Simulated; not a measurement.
Elements on the sites of an ideal hcp lattice, at a guessed lattice constant:

```yaml
crystal:
  lattice:
    - [4.21616, -2.43420, -4.49724]
    - [4.21616, -2.43420, 4.49724]
    - [-1.40539, -7.30260, 0.00000]
  atoms:
    - { symbol: Si, position: [0.14167, 0.39167, 0.60000] }
    - { symbol: Si, position: [0.24167, 0.49167, 0.20000] }
    - { symbol: Si, position: [0.84167, 0.09167, 0.80000] }
    - { symbol: Si, position: [0.05833, 0.80833, 0.60000] }
    - { symbol: Si, position: [0.75833, 0.50833, 0.80000] }
    - { symbol: Ti, position: [0.74167, 0.99167, 0.20000] }
    - { symbol: Zn, position: [0.94167, 0.19167, 0.40000] }
    - { symbol: Zn, position: [0.64167, 0.89167, 0.60000] }
    - { symbol: Zn, position: [0.44167, 0.69167, 0.40000] }
    - { symbol: Zn, position: [0.04167, 0.29167, 0.00000] }
    - { symbol: Zn, position: [0.54167, 0.79167, 0.00000] }
    - { symbol: Zn, position: [0.34167, 0.59167, 0.80000] }
    - { symbol: Zn, position: [0.85833, 0.60833, 0.40000] }
    - { symbol: Zn, position: [0.55833, 0.30833, 0.60000] }
    - { symbol: Zn, position: [0.35833, 0.10833, 0.40000] }
    - { symbol: Zn, position: [0.15833, 0.90833, 0.20000] }
    - { symbol: Zn, position: [0.95833, 0.70833, 0.00000] }
    - { symbol: Zn, position: [0.65833, 0.40833, 0.20000] }
    - { symbol: Zn, position: [0.45833, 0.20833, 0.00000] }
    - { symbol: Zn, position: [0.25833, 0.00833, 0.80000] }
```

Cell and atoms were relaxed without symmetry on coarser meshes and computed once more. All numbers below come from an electronic-structure code, DFT PBE, scalar-relativistic, plane waves, PAW.

Plane waves to 420 eV, a k mesh through Γ of 5×5×5 on the computed 20-atom cell and Gaussian smearing (0.10 eV); no spin polarisation.

The relaxation ran on 2×2×2 (shifted) and then 4×3×3 k points with a smearing of 0.1 eV, from sites shaken by 0.02 Å.

What does the relaxation give?

A volume of 16.09 Å³/atom and no gap on the mesh. It lies 0.11 eV/atom above the elements' standard states (static lattices, no corrections for gases). The atoms leave their sites by 0.81 Å (root mean square) and 1.64 Å at most, and the cell stretches by up to 15.0 % at fixed volume, so the lattice hasn't survived.

```
CELL_PARAMETERS angstrom
3.46397 -2.42095 -4.05964
4.48835 -2.87824 5.24750
-1.31870 -7.95167 0.20279
ATOMIC_POSITIONS crystal
Si 0.87087 0.34314 0.59999
Si 0.23631 0.44794 0.34867
Si 0.81724 0.01747 0.82187
Si 0.06477 0.81299 0.66235
Si 0.77464 0.54831 0.79757
Ti 0.75633 0.98650 0.16254
Zn 0.05236 0.25496 0.20770
Zn 0.72107 0.03076 0.51635
Zn 0.41841 0.71714 0.43814
Zn 0.05693 0.27596 0.87482
Zn 0.56802 0.70353 0.08133
Zn 0.33814 0.58954 0.81945
Zn 0.85180 0.70807 0.44479
Zn 0.44888 0.33976 0.59155
Zn 0.35113 0.09642 0.40243
Zn 0.22283 0.92108 0.19341
Zn 0.00740 0.65430 0.11696
Zn 0.66804 0.35910 0.14410
Zn 0.46709 0.22427 0.94709
Zn 0.30375 0.95065 0.83179
```

The final mesh leaves forces up to 0.14 eV/Å and stresses up to 0.4 GPa: the relaxation ran on a coarser mesh, so the cell's shape, its bonds and its energy belong partly to that mesh.

Spin polarisation was left out, and a magnetic state may lie lower.

Cost: 2 runs of about 13 core-minutes in all (earlier runs that led there not counted), on Intel Xeon 6975P-C (Granite Rapids) (shared hosts).